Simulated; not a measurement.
**Strain and the gap of Rb2O (antifluorite)**

Rb2O in the antifluorite structure, relaxed with r2SCAN in a plane-wave code. The symmetry is Fm-3m (No. 225, cubic); conventional cell a = 6.749 Å, 25.62 Å³ an atom. O is surrounded by 8 Rb at 2.92 Å; Rb is surrounded by 4 O at 2.92 Å.

The axes x, y and z are those of this cell:
```yaml
crystal:
  lattice:
    - [0.00000, 3.37467, 3.37467]
    - [3.37467, 0.00000, 3.37467]
    - [3.37467, 3.37467, 0.00000]
  atoms:
    - { symbol: O, position: [0.00000, 0.00000, 0.00000] }
    - { symbol: Rb, position: [0.25000, 0.25000, 0.25000] }
    - { symbol: Rb, position: [0.75000, 0.75000, 0.75000] }
```

Unstrained: PBE gives an indirect gap of 1.487 eV, from X to Γ; the least direct gap is 2.147 eV at Γ. The r2SCAN gap is indirect, 1.821 eV (X to Γ), below the direct gap of 2.475 eV at Γ. The HSE06 gap is indirect, 2.681 eV (X to Γ), below the direct gap of 3.355 eV at Γ. Meshes: PBE 6×6×6, r2SCAN 6×6×6, HSE06 4×4×4. Strains are changes of length per length. After each strain the atoms were relaxed again with r2SCAN within the symmetry that the strain leaves, so tilts or polar shifts that break it weren't tested; points keep the names that they have in the unstrained zone. Spin-unpolarised throughout; all numbers are computed.

Changes of the least gap in eV (an overlap counts as a negative gap):
```csv
strain,volume change (%),space group,PBE,r2SCAN,HSE06,"energy rise, r2SCAN (meV/atom)"
uniaxial +2.22 % along x,+2.2,I4/mmm,-0.082,-0.082,-0.094,2.4
"biaxial -2.31 % in x and y, z held",-4.6,I4/mmm,+0.137,+0.140,+0.161,6.6
isotropic -0.34 % on every length,-1.0,Fm-3m,+0.033,+0.034,+0.039,0.2
```

Uniaxial +2.22 % along x, other directions held. HSE06: the gap goes from 2.681 to 2.587 eV (-0.094 eV). Stress change with r2SCAN, compression positive: xx -1.32, yy -0.21, zz -0.21 GPa.

Biaxial -2.31 % in x and y, z held. HSE06: the gap goes from 2.681 to 2.842 eV (+0.161 eV). Stress change with r2SCAN, compression positive: xx +1.91, yy +1.91, zz +0.57 GPa.

Isotropic -0.34 % on every length. HSE06: the gap goes from 2.681 to 2.720 eV (+0.039 eV). Stress change with r2SCAN, compression positive: xx +0.29, yy +0.29, zz +0.29 GPa. For HSE06, dE_g/d ln V = -3.8 eV over this step.

The meshes of the hybrids are coarse, so their gaps aren't converged to the digits shown.

Run times: 15 timed runs behind this (inputs of 3 atoms) took 0.57 to 43 s of wall time each (median 5 s), on 2 to 4 threads (processor not recorded). Among them: PBE single point (3 runs), 0.57 to 0.9 s each on 4 threads; r2SCAN single point (4 runs), 1.4 to 5 s each on 2 to 4 threads; PBE band structure, 3.2 s on 2 threads; PBE relaxation, 9.9 s on 2 threads; r2SCAN relaxation, 11 s on 2 threads; HSE06 single point (4 runs), 11 to 43 s each on 2 to 4 threads. Each time covers all that its run computed. The program was a development build.
